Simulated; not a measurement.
## PdPt, relaxation

Input:

```yaml
crystal:
  lattice:
    - [3.23056988, 0.0, 0.0]
    - [1.61528494, -4.78389795, 0.0]
    - [0.0, 0.0, -4.05370106]
  atoms:
    - { symbol: Pt, position: [0.135, 0.73, 0.75] }
    - { symbol: Pt, position: [0.865, 0.27, 0.25] }
    - { symbol: Pd, position: [0.435, 0.13, 0.75], spin: 1, spin_axis: [0.0, 0.0, -1.0] }
    - { symbol: Pd, position: [0.565, 0.87, 0.25], spin: 1, spin_axis: [0.0, 0.0, -1.0] }
  symmetry: { tolerance: 0.0003 }
kpoints:
  mp_grid: { grid: [6, 6, 5], shift: [0, 0, 0] }
magnetization:
  noncollinear: true
  spin_orbit: true
scf:
  occupations: { method: fermi_dirac, width: 0.0826 }
  lower_state_search: "off"
hamiltonian:
  pseudopotentials: { kind: paw_fr }
  xc: pbe
basis:
  ecutwfc: 420
  fft_grid_basis: typed
relax:
  max_steps: 40
  cell: { p_target: 5.0 }
  f_tol: 0.03
output:
  forces: true
  stress: true
  eigenvalues: true
  bader: true
  populations: true
  elf: true
  write_potential: true
  volumetric_format: npy
  dos:
    e_range: [-12, 8]
    de: 0.05
    projected: { site_lists: { Pd: [Pd], Pt: [Pt] } }
    method: { smearing: { sigma: 0.1, scheme: gaussian } }
checkpoint:
  read: saved_state
```

Launch command:

```bash
dft run input.yaml --threads 2 --pin off --max-ram 3584MiB --backend cpu --events-out ev --progress --plain --runs-dir out
```

Origin of the cell: a known structure type with other elements, at an estimated volume, so it need not be a known compound.

The saved state is a converged single point of the same cell.

Steps («new basis» is an SCF on plane waves selected anew at the same cell):

```
step  ΔH (meV/atom)  max force component (eV/Å)  P (GPa)  volume (Å³)  SCF iterations   step was
   1            0.0                       5.675    26.45        62.65              12   accepted
   2         -383.9                       0.762     8.25        63.24              11   accepted
   3         -484.0                       0.209     5.37        62.93               8   accepted
   4         -559.7                       0.229     7.15        61.58              10   accepted
   5         -621.7                       0.292     7.99        60.72              11   accepted
   6         -641.2                       0.103     3.28        61.67              11   accepted
   7         -643.7                       0.043     5.80        60.97              10   accepted
   8         -643.9                       0.025     4.96        61.19               8   accepted
   9         -644.1                       0.021     4.88        61.22               8   accepted
  10         -644.1                       0.005     5.00        61.19               8   accepted
  11         -645.0                       0.007     5.20        61.19               7  new basis
  12         -645.1                       0.011     5.01        61.25               8   accepted
  13         -645.1                       0.011     5.01        61.25               4  new basis
```

Step 1, with forces in eV/Å:

```xyz
4
Lattice="3.231 0.000 0.000 1.615 -4.784 0.000 0.000 0.000 -4.054" Properties=species:S:1:pos:R:3:forces:R:3 pbc="T T T" step=1
Pt    1.615   -3.492   -3.040    0.000    3.765    0.000
Pt    3.231   -1.292   -1.013    0.000   -3.765    0.000
Pd    1.615   -0.622   -3.040    0.000   -5.675    0.000
Pd    3.231   -4.162   -1.013    0.000    5.675    0.000
```

Step 2, with forces in eV/Å:

```xyz
4
Lattice="3.205 0.000 0.000 1.602 -4.705 0.000 0.000 0.000 -4.193" Properties=species:S:1:pos:R:3:forces:R:3 pbc="T T T" step=2
Pt    1.602   -3.243   -3.145    0.000   -0.762    0.000
Pt    3.205   -1.462   -1.048    0.000    0.762    0.000
Pd    1.602   -0.760   -3.145    0.000    0.281    0.000
Pd    3.205   -3.945   -1.048    0.000   -0.281    0.000
```

Step 3, with forces in eV/Å:

```xyz
4
Lattice="3.047 0.000 0.000 1.523 -4.881 0.000 0.000 0.000 -4.232" Properties=species:S:1:pos:R:3:forces:R:3 pbc="T T T" step=3
Pt    1.523   -3.357   -3.174    0.000    0.205    0.000
Pt    3.047   -1.524   -1.058    0.000   -0.205    0.000
Pd    1.523   -0.773   -3.174    0.000   -0.209    0.000
Pd    3.047   -4.108   -1.058    0.000    0.209    0.000
```

Step 4, with forces in eV/Å:

```xyz
4
Lattice="2.889 0.000 0.000 1.444 -4.982 0.000 0.000 0.000 -4.278" Properties=species:S:1:pos:R:3:forces:R:3 pbc="T T T" step=4
Pt    1.444   -3.378   -3.209    0.000    0.229    0.000
Pt    2.889   -1.604   -1.070    0.000   -0.229    0.000
Pd    1.444   -0.785   -3.209    0.000    0.161    0.000
Pd    2.889   -4.197   -1.070    0.000   -0.161    0.000
```

Step 5, with forces in eV/Å:

```xyz
4
Lattice="2.731 0.000 0.000 1.366 -5.108 0.000 0.000 0.000 -4.352" Properties=species:S:1:pos:R:3:forces:R:3 pbc="T T T" step=5
Pt    1.366   -3.402   -3.264    0.000    0.292    0.000
Pt    2.731   -1.707   -1.088    0.000   -0.292    0.000
Pd    1.366   -0.779   -3.264    0.000    0.287    0.000
Pd    2.731   -4.329   -1.088    0.000   -0.287    0.000
```

Step 6, with forces in eV/Å:

```xyz
4
Lattice="2.698 0.000 0.000 1.349 -5.229 0.000 0.000 0.000 -4.372" Properties=species:S:1:pos:R:3:forces:R:3 pbc="T T T" step=6
Pt    1.349   -3.390   -3.279    0.000    0.103    0.000
Pt    2.698   -1.839   -1.093    0.000   -0.103    0.000
Pd    1.349   -0.734   -3.279    0.000    0.029    0.000
Pd    2.698   -4.495   -1.093    0.000   -0.029    0.000
```

Step 7, with forces in eV/Å:

```xyz
4
Lattice="2.691 0.000 0.000 1.346 -5.261 0.000 0.000 0.000 -4.306" Properties=species:S:1:pos:R:3:forces:R:3 pbc="T T T" step=7
Pt    1.346   -3.376   -3.229    0.000   -0.043    0.000
Pt    2.691   -1.885   -1.076    0.000    0.043    0.000
Pd    1.346   -0.725   -3.229    0.000   -0.028    0.000
Pd    2.691   -4.536   -1.076    0.000    0.028    0.000
```

Step 8, with forces in eV/Å:

```xyz
4
Lattice="2.702 0.000 0.000 1.351 -5.267 0.000 0.000 0.000 -4.300" Properties=species:S:1:pos:R:3:forces:R:3 pbc="T T T" step=8
Pt    1.351   -3.383   -3.225    0.000   -0.025    0.000
Pt    2.702   -1.884   -1.075    0.000    0.025    0.000
Pd    1.351   -0.729   -3.225    0.000   -0.017    0.000
Pd    2.702   -4.538   -1.075    0.000    0.017    0.000
```

Step 9, with forces in eV/Å:

```xyz
4
Lattice="2.697 0.000 0.000 1.348 -5.307 0.000 0.000 0.000 -4.278" Properties=species:S:1:pos:R:3:forces:R:3 pbc="T T T" step=9
Pt    1.348   -3.404   -3.208    0.000   -0.010    0.000
Pt    2.697   -1.903   -1.069    0.000    0.010    0.000
Pd    1.348   -0.740   -3.208    0.000    0.021    0.000
Pd    2.697   -4.567   -1.069    0.000   -0.021    0.000
```

Step 11, with forces in eV/Å:

```xyz
4
Lattice="2.698 0.000 0.000 1.349 -5.298 0.000 0.000 0.000 -4.281" Properties=species:S:1:pos:R:3:forces:R:3 pbc="T T T" step=11
Pt    1.349   -3.400   -3.211    0.000   -0.006    0.000
Pt    2.698   -1.898   -1.070    0.000    0.006    0.000
Pd    1.349   -0.737   -3.211    0.000    0.007    0.000
Pd    2.698   -4.561   -1.070    0.000   -0.007    0.000
```

Step 13, with forces in eV/Å:

```xyz
4
Lattice="2.697 0.000 0.000 1.349 -5.321 0.000 0.000 0.000 -4.268" Properties=species:S:1:pos:R:3:forces:R:3 pbc="T T T" step=13
Pt    1.349   -3.410   -3.201    0.000    0.004    0.000
Pt    2.697   -1.911   -1.067    0.000   -0.004    0.000
Pd    1.349   -0.740   -3.201    0.000   -0.011    0.000
Pd    2.697   -4.581   -1.067    0.000    0.011    0.000
```

| Property | Result |
| --- | --- |
| Enthalpy lowered by | 645.1 meV/atom |
| Volume change | -2.23 % |
| Final pressure | 5.01 GPa |
| Relaxation steps listed | 13 |

Caveats: a starting moment was lost; no moments, though an odd count or open d shells may carry them; the given cell is far from equilibrium, with atoms too close or a volume far off; the k mesh is coarse if the cell is a metal; the relaxation held the start's symmetry, so the end may be a saddle point.

Time: 13 min on 2 threads of Arm Neoverse V1, on a shared host, peak memory 0.79 GiB, from a saved density.
